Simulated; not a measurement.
AlGaP2, ordered on the zincblende lattice (R3m) with 8 atoms a cell, relaxed with r2SCAN. It is trigonal, R3m (No. 160); a = 3.865 Å, c = 37.861 Å in the conventional setting, 20.41 Å³ an atom. Al has 4 P at 2.37 Å; Ga has 4 P at 2.36–2.37 Å; P has 4 Al at 2.37 Å; P has 3 Al at 2.37 Å and 1 Ga at 2.37 Å; P has 4 Ga at 2.36 Å; P has 3 Ga at 2.37 Å and 1 Al at 2.37 Å.

```xyz
8
Lattice="1.9325 1.1158 12.6202 -1.9325 1.1158 12.6202 0.0000 -2.2315 12.6202" Properties=species:S:1:pos:R:3 pbc="T T T"
Al    1.9325    1.1158   12.6246
Al    0.0000    0.0000    9.4584
Ga    0.0000    0.0000   18.9240
Ga    0.0000    0.0000   28.4020
P     0.0000    0.0000   11.8326
P     0.0000    0.0000   21.2914
P     0.0000    0.0000   30.7611
P     0.0000    0.0000    2.3728
```

The questions ask for values computed with an electronic-structure code on this geometry. Simulation only: non-magnetic, and no claim that this is the phase found in nature.

Given (8×8×8 mesh): With r2SCAN the valence top lies at Γ and the conduction bottom at F, 1.83 eV higher; the smallest vertical gap, at Γ, is 2.37 eV.

Task: How does the gap change from r2SCAN to PBE (8×8×8)?

Result: PBE gives an indirect gap of 1.54 eV, from Γ to F; the least direct gap is 1.98 eV at Γ. The gap differs by -0.29 eV from r2SCAN's.

Task: What does PBE+SOC give for the gap (8×8×8 mesh)?

Result: The PBE+SOC gap is indirect, 1.52 eV (Γ to F), below the direct gap of 1.96 eV at Γ. Spin-orbit coupling itself accounts for -0.026 eV. The gap differs by -0.31 eV from r2SCAN's.

Task: How does the gap change from r2SCAN to HSE06 (4×4×4)?

Result: HSE06 gives an indirect gap of 2.21 eV, from Γ to F; the least direct gap is 2.86 eV at Γ. The gap differs by +0.38 eV from r2SCAN's.

Task: Estimate the gap with PBE0 on 4×4×4.

Result: The PBE0 gap is indirect, 2.89 eV (Γ to F), below the direct gap of 3.55 eV at Γ. The gap differs by +1.06 eV from r2SCAN's.

Only the levels marked +SOC include spin-orbit coupling.

Time and hardware: 7 timed runs behind this (inputs of 8 atoms) took 19 s to 3.1 min of wall time each (median 78 s), on 4 threads of Arm Neoverse V2. For example: PBE band structure, 19 s; r2SCAN single point, 22 s; r2SCAN relaxation, 74 s; PBE relaxation, 78 s; HSE06 single point, 2.8 min; PBE0 single point, 3.1 min. Launch command: `dft run input.yaml --threads 4 --pin off --max-ram 6451MiB --backend cpu --events-out ev --progress --plain --runs-dir out`. This isn't a like-for-like benchmark. The hosts were shared, and the program was a development build.
